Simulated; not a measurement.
All-electron LAPW under r²SCAN, scalar-relativistic, energies extrapolated to zero smearing. Slabs are 1×1 cells cut from bulk crystals relaxed on PAW files, with atoms then relaxed, 16 to 20 Å of vacuum, a dipole correction, k spacings of 0.16 to 0.26 Å⁻¹ and smearing of 0.02 to 0.1 eV, without spin–orbit coupling or spin polarisation. The bulk type named needn't be the stable one, and no reconstruction is allowed.

```json
{"slab": "fcc Ag (111), 5 layers", "area (Å²)": "7.30", "γ (J/m²)": "?", "Φ (eV)": "4.39", "Δd12 (%)": "-0.3"}
{"slab": "fcc Ir (100), 5 layers", "area (Å²)": "7.39", "γ (J/m²)": "3.15", "Φ (eV)": "5.65", "Δd12 (%)": "-6.0"}
{"slab": "bcc Nb (111), 5 layers", "area (Å²)": "18.92", "γ (J/m²)": "2.50", "Φ (eV)": "?", "Δd12 (%)": "-14.7"}
```

(1) Give the missing entry: row "fcc Ag (111), 5 layers", column "γ (J/m²)".

(2) Fill in "Φ (eV)" for the row "bcc Nb (111), 5 layers".

Results:

(1) 0.91.

(2) 3.63.

Timing: 9 timed runs behind this (inputs of 2 to 5 atoms) took 20 s to 6.7 min of wall time each (median 80 s), on 2 threads of Arm Neoverse V1 or Intel Xeon 6975P-C (Granite Rapids). The hosts were shared, and the program was a development build.
